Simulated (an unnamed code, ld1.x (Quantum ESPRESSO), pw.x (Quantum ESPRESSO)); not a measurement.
**Equation-of-state test of one RRKJ potential (zirconium)**

- Element: zirconium
- Generator: ld1.x (Quantum ESPRESSO) 7.5
- Type: norm-conserving RRKJ (Kleinman–Bylander form)
- Functional: PBE
- Relativity: scalar-relativistic
- Frozen core: [Kr]
- Valence charge: 4
- Reference configuration: 4d2 5s2 5p0
- Partial waves: 5s (bound): rc 3.25 bohr; 5p (bound, empty): rc 3.70 bohr; 4d (bound): rc 1.90 bohr
- Local potential: all-electron potential smoothed inside 3.65 bohr (lloc = -2)
- Core correction: none
- rho0: 0.01

Atomic tests: cutoffs needed: 25 Ry and 35 Ry (the cutoffs (Ry, on a coarse ladder) from which the occupation-weighted sum of valence levels, in a spherical-Bessel basis at the reference potential, stays within 10 and 1 mRy of its value at 400 Ry); ghost test: no extra level below or beside the all-electron valence levels (s, p, d, f tested) (spherical-Bessel basis up to 400 Ry, 20 bohr box); largest excitation error: +277 meV (all-electron minus pseudo) for 4d1 5s0 5p0, out of 7 test configurations.

Crystal test: fcc Zr in pw.x 7.5, no spin, 13³ k-points, Fermi–Dirac smearing 0.01 Ry, cutoffs 45/180 Ry. The reference is all-electron LAPW (unnamed code) with the same functional, mesh and smearing; V0 and B0 come from Birch–Murnaghan fits to the pressures at five volumes. Errors are pseudo minus all-electron; Δ is the rms difference of the E(V) curves that follow from these fits, minima aligned, over ±6 % about the mean V0. Mesh and smearing are coarse, so the numbers serve the comparison and aren't converged zero-temperature values; the lattice is a test structure that the element need not adopt.

All-electron: a0 = 4.534 Å (V0 = 23.31 Å³/atom), B0 = 89.0 GPa.

Problem. How far does the potential miss the all-electron equation of state?

Solution. mean pressure error (GPa): +6.39. The pressure does not cross zero within the volumes sampled, so no fit is given. The largest radius (3.70 bohr) exceeds half the bond length (3.03 bohr), so the spheres overlap, which is one possible source of error among others. This is a poor potential for the solid.

```tsv
V (Å³/atom)	P all-electron (GPa)	P pseudo (GPa)
22.068	5.32	12.61
22.648	2.68	9.48
23.229	0.31	6.66
23.810	-1.83	4.12
24.390	-3.75	1.83
```

Problem. At the middle volume, how do free energy and pressure move when the wave cutoff is lowered (ecutrho kept at four times it)?

Solution.

| cutoff (Ry) | shift of F (meV/atom) | shift of P (GPa) |
| --- | --- | --- |
| 20 | +586.1 | -13.76 |
| 27 | +57.3 | -2.63 |
| 36 | +1.1 | +0.04 |

The run at the middle volume (84 k-points, 8 iterations) took about 6 s on one core of a shared host (Neoverse-V1, 32 threads, 247 GiB, load 48).
